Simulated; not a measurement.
Start of a relaxation of Al2As5:

```cif
data_structure
_symmetry_space_group_name_H-M 'P 1'
_symmetry_Int_Tables_number 1
_cell_length_a 3.9000
_cell_length_b 3.9000
_cell_length_c 23.0000
_cell_angle_alpha 90.000
_cell_angle_beta 90.000
_cell_angle_gamma 120.000
_cell_volume 302.96
loop_
_atom_site_label
_atom_site_type_symbol
_atom_site_fract_x
_atom_site_fract_y
_atom_site_fract_z
_atom_site_occupancy
Al1 Al 0.00000 0.00000 0.42650 1
Al2 Al 0.66667 0.33333 0.28400 1
Al3 Al 0.33333 0.66667 0.14200 1
Al4 Al 0.00000 0.00000 0.00000 1
As1 As 0.33333 0.66667 0.46200 1
As2 As 0.00000 0.00000 0.32000 1
As3 As 0.66667 0.33333 0.17750 1
As4 As 0.33333 0.66667 0.03550 1
As5 As 0.00000 0.00000 0.89400 1
As6 As 0.33333 0.66667 0.83800 1
As7 As 0.33333 0.66667 0.69500 1
As8 As 0.66667 0.33333 0.75100 1
As9 As 0.66667 0.33333 0.55200 1
As10 As 0.00000 0.00000 0.60800 1
```

Theory: DFT PBE, scalar-relativistic, plane waves, PAW. Cutoff 420 eV, Gaussian smearing, Γ-centred meshes. Cell and atoms relax first on a coarse mesh, the cell is then made exact in the group found at 0.06 to 0.08 Å, and last on a converged mesh; the steps can't lower the symmetry of their start. No spin polarisation.

A guess keeps its type if space group and coordination stay and the shape of the cell changes little (axis ratios within about 15 %, angles within 6°); the volume may change.

Question: Will the relaxed cell still be of the starting type?

Answer: It keeps its type. The symmetry stays P3m1 (No. 156). The volume per atom grows by 6.6 %, from 21.6 to 23.1 Å³. The shortest distance goes from 2.40 Å (Al–As) to 2.44 Å (Al–As). The ratio c/a of the conventional cell changes by a factor of 1.01. Counting neighbours within 15 % of an atom's shortest distance, the start has Al 4, As 3/4 and the end Al 4, As 3/4.

Energies over the elements count from the elements' standard structures at the same level, with no fitted energy shifts.

Question: At what energy does it end?

Answer: −0.19 eV/atom. Whether it is stable depends on the other phases of the system, which aren't compared here.

The last run used a 12×12×2 mesh (in the run's order of axes) for its 14-atom cell and Gaussian smearing of 0.01 eV. Weakly bound directions are ill-defined at this level, which has no dispersion term. The reference form of As is held partly by dispersion forces, which this level lacks. A later test with randomly moved atoms came back to the same energy, though modes that don't fit the test's cell weren't probed.

In counts of neighbours, a slash parts the counts of unlike sites.

Of two of the runs behind this (PBE cell relaxation; inputs of 14 atoms), the shorter took 2.3 min of wall time and the longer 17 min, on one thread of Intel Xeon at 2.7 GHz. Launch command: `dft run input.yaml --threads 1 --pin off --max-ram 2560MiB --backend cpu --events-out ev --progress --plain --runs-dir out`. The hosts were shared, and the program was a development build.
